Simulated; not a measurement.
Input file of a DFT run on LuSb with the program:

```yaml
crystal:
  lattice:
    - [4.6940967629, 0.0, 0.0]
    - [-2.3470483815, 4.0652070445, 0.0]
    - [0.0, 0.0, 7.6878467061]
  atoms:
    - { symbol: Lu, position: [0.6666666667, 0.3333333333, 0.0] }
    - { symbol: Lu, position: [0.3333333333, 0.6666666667, 0.5] }
    - { symbol: Sb, position: [0.6666666667, 0.3333333333, 0.6252] }
    - { symbol: Sb, position: [0.3333333333, 0.6666666667, 0.1252] }
basis:
  ecutwfc: 420
  ecutrho_ratio: 4
kpoints:
  mp_grid: { grid: [8, 8, 4] }
hamiltonian:
  xc: pbesol
scf:
  occupations: { method: gaussian, width: 0.05 }
output:
  forces: true
  stress: true
  eigenvalues: true
relax:
  f_tol: 0.01
  max_steps: 60
  cell: { stress_tol: 0.04 }
```

This is a trial structure: such lanthanide and actinide compounds mostly take the rock-salt structure.

Task: Before reading the output: what should come out?

Result: Final volume 33.57 Å³/atom, energy lowered by 293.6 meV/atom, pressure 0.0 GPa, gap on the mesh zero (metallic) (PBEsol, scalar-relativistic).

The output:

```
Pseudopotentials: kind: paw
Pseudopotential: Lu, paw, valence charge 25, recommended cutoff 420 eV (normal), Lu.paw
Pseudopotential: Sb, paw, valence charge 15, recommended cutoff 420 eV (normal), Sb.paw
Crystal: 4 atoms, lattice volume = 146.703 Å³
Basis set: ecut = 420 eV, 2875 PW (Γ), exchange–correlation on 64×64×108 points (8 copies of the dense FFT grid, shifted against one another)
Bands: 48, of which v1, the nominal top of the filled ones, is band 40 counted from 1 (39 counted from 0)
Symmetry: 12 space group operations
Space group: P63mc (ITA 186), of the structure as read, at distance tolerance 5.3e-5 Å
k-points: 30 of 256 (time reversal used)
Initial density: superposition of atomic densities (neutral atoms: chi_scale 0, normalization atom), corrected by the library's trained network
Initial wavefunctions: pseudopotential atomic-orbital guess
Functional: x = pbesol(κ = 0.804, μ = 0.12346), c = pbesol(β = 0.046)
```

SCF trace (energy estimate counted from the last row; the run made several SCF loops, for ionic steps, more bands or searches for a lower state, numbered loop.iteration):
```
iteration  ΔE (eV)  density residual (eV)
      1.1    1.169                1.67e-2
      1.2    1.174                5.51e-3
      1.3    1.174                1.56e-3
      1.4    1.174                1.73e-4
      1.5    1.174                2.25e-5
      1.6    1.174                2.52e-6
      1.7    1.174                3.11e-7
      1.8    1.174                4.26e-8
      2.1    1.092                6.43e-2
      2.2    1.106                1.12e-2
      2.3    1.107                2.19e-3
      2.4    1.106                4.79e-4
      2.5    1.106                8.07e-5
        …        …                      …
     10.4    0.000                3.06e-8
     10.5    0.000               8.25e-10
     10.6    0.000               1.03e-10
     10.7    0.000               6.35e-12
```

```
SCF converged after 7 iterations
Free energy (F): -42042.108594 eV
E sigma→0 (E₀):  -42042.108328 eV
Entropy (-TS):   -0.000533 eV (-0.133 meV/atom)
Fermi energy:    9.707057 eV
--- Forces (eV/Å), atoms counted from 1 ---
  atom   1  Lu     0.00000000     0.00000000     0.00017768
  atom   2  Lu     0.00000000     0.00000000     0.00017768
  atom   3  Sb     0.00000000     0.00000000    -0.00017762
  atom   4  Sb     0.00000000     0.00000000    -0.00017762
--- Stress (GPa, compression-positive) ---
        0.012339       0.000000       0.000000
        0.000000       0.012339       0.000000
        0.000000       0.000000      -0.012995
  P = ⅓ Tr σ = 0.0039 GPa (0.039 kbar)
--- Band table (eV; the first three rows and the last of 30) ---
  k-point 0: bands = ["-46.9975", "-46.9958", "-18.3935", "-18.3935", "-18.3908", "-18.3908", "-18.3577", "-18.3570", "-18.3181", "-18.3181", "-18.3104", "-18.3104", "-17.6660", "-17.6533", "-17.6533", "-17.6336", "-17.6336", "-17.6120", "-0.4143", "1.0172", "4.2327", "4.2363", "4.2389", "4.2461", "4.2509", "4.2509", "4.2527", "4.2527", "4.2565", "4.2619", "4.2619", "4.2690", "4.2690", "4.2769", "6.8097", "7.4440", "7.4440", "8.0229", "8.0229", "10.4846", "10.6130", "10.6130", "11.1970", "11.2710", "12.6072", "12.6472", "12.6472", "14.0947"]
  k-point 1: bands = ["-46.9972", "-46.9960", "-18.3950", "-18.3947", "-18.3947", "-18.3938", "-18.3928", "-18.3928", "-18.3167", "-18.3167", "-18.3113", "-18.3113", "-17.6487", "-17.6487", "-17.6349", "-17.6349", "-17.6173", "-17.5808", "-0.1619", "0.8992", "4.2332", "4.2358", "4.2400", "4.2495", "4.2495", "4.2506", "4.2510", "4.2510", "4.2521", "4.2673", "4.2673", "4.2722", "4.2722", "4.2885", "6.4928", "7.4278", "7.4278", "7.7889", "7.7889", "8.5492", "11.1794", "11.1794", "11.4829", "12.1221", "12.8740", "12.8740", "13.7484", "13.7484"]
  k-point 2: bands = ["-46.9966", "-46.9966", "-18.4280", "-18.4280", "-18.3953", "-18.3953", "-18.3953", "-18.3953", "-18.3138", "-18.3138", "-18.3138", "-18.3138", "-17.6402", "-17.6402", "-17.6402", "-17.6402", "-17.5626", "-17.5626", "0.4295", "0.4295", "4.2345", "4.2345", "4.2444", "4.2444", "4.2492", "4.2492", "4.2492", "4.2492", "4.2736", "4.2736", "4.2736", "4.2736", "4.2736", "4.2736", "6.8663", "6.8663", "7.5028", "7.5028", "7.5028", "7.5028", "12.0774", "12.0774", "12.3135", "12.3135", "12.3135", "12.3135", "13.9279", "13.9279"]
  k-point 29: bands = ["-46.9965", "-46.9965", "-18.4480", "-18.4480", "-18.3624", "-18.3624", "-18.3322", "-18.3322", "-18.3215", "-18.3215", "-18.3149", "-18.3149", "-17.7154", "-17.7154", "-17.6793", "-17.6793", "-17.5325", "-17.5325", "0.9569", "0.9569", "4.2038", "4.2038", "4.2299", "4.2299", "4.2467", "4.2467", "4.2520", "4.2520", "4.2685", "4.2685", "4.2763", "4.2763", "4.2944", "4.2944", "5.4970", "5.4970", "7.4014", "7.4014", "8.3180", "8.3180", "10.9307", "10.9307", "12.4110", "12.4110", "12.7201", "12.7201", "12.9703", "12.9703"]
--- Relaxed structure (9 steps of the walk, 8 accepted, 1 SCFs on fresh bases) ---
  F+E_penalty+E_count = -42042.10859407 eV   max|allowed force component| = 1.776e-4 eV/Å   (the final SCF, on the basis selected at the relaxed cell)
  cell:  # Å, volume = 134.2766 Å³
    - [5.10903, 0.00000, 0.00000]
    - [-2.55452, 4.42455, 0.00000]
    - [0.00000, 0.00000, 5.94008]
  atoms:
    - { symbol: Lu, position: [0.66667, 0.33333, 0.06260] }
    - { symbol: Lu, position: [0.33333, 0.66667, 0.56260] }
    - { symbol: Sb, position: [0.66667, 0.33333, 0.56260] }
    - { symbol: Sb, position: [0.33333, 0.66667, 0.06260] }
```

Total energies depend on the potentials used, so only differences within one code and one set of settings carry meaning.

For elements this heavy, spin–orbit coupling would shift levels and gaps; it isn't included here.

Wall-clock times with 4 atoms in the input: PBEsol single point, 42 s; PBEsol cell relaxation, 2.7 min. They ran on 4 threads (processor not recorded). Each time covers all that its run computed. The program was a development build.
